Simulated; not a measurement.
Two states of Sr2Nb4VO9

```
Nb V Sr O
1.0
     4.22827   -0.08195    0.01365
    -0.08195    4.15887   -0.10379
     0.03971   -0.30188   12.07542
Nb V Sr O
4 1 2 9
Direct
  0.01708 0.53405 0.50187
  0.49878 0.00043 0.52101
  0.50201 0.46144 0.34033
  0.51748 0.49867 0.65987
  0.48534 0.53127 0.00555
  0.02411 0.97305 0.16999
  0.00176 0.99165 0.82644
  0.01414 0.00057 0.49901
  0.95692 0.48198 0.31360
  0.47795 0.03567 0.32705
  0.02060 0.52308 0.65551
  0.46816 0.94542 0.68219
  0.53932 0.48897 0.15787
  0.48365 0.52987 0.86108
  0.00745 0.51603 0.99163
  0.55172 0.06057 0.00319
```

The numbers come from plane-wave PAW DFT: PBE, 420 eV, 4×4×2 (shifted by 0.5, 0, 0 steps) k points, fermi-dirac occupations (width 0.1 eV). Nothing was relaxed.

State A: V5 down (collinear spin). State B: no moments (no spin polarisation).

**Question.** Compare the two self-consistent states.

**Answer.** State A is lower by 2.6 meV an atom at zero smearing; in free energy at this smearing B lies +2.0 meV an atom from A. So small a gap isn't resolved on this mesh where a state is a metal.

| state | free energy (meV/atom) | largest moment in a small sphere (μB) | net moment (μB/cell) | gap on mesh (eV) | pressure (GPa) | largest force (eV/Å) |
| --- | --- | --- | --- | --- | --- | --- |
| A | 0.0 | 0.39 | 0.51 | metal | 4.3 | 4.87 |
| B | 2.0 | 0.00 | 0.00 | metal | 4.2 | 4.87 |

Origin: a cell with a point defect, so it need not be a known compound. Caveats: semilocal functionals often miss the gap of such magnets; the k mesh is coarse if the cell is a metal; atoms or cell far from equilibrium; no spin polarisation, so a magnetic state may lie lower; correlation that this level lacks may open a gap in such a compound.

Time and hardware: of two timed runs behind this (inputs of 16 atoms), the shorter took 71 s of wall time and the longer 90 s, on 2 threads (processor not recorded). The program was a development build.
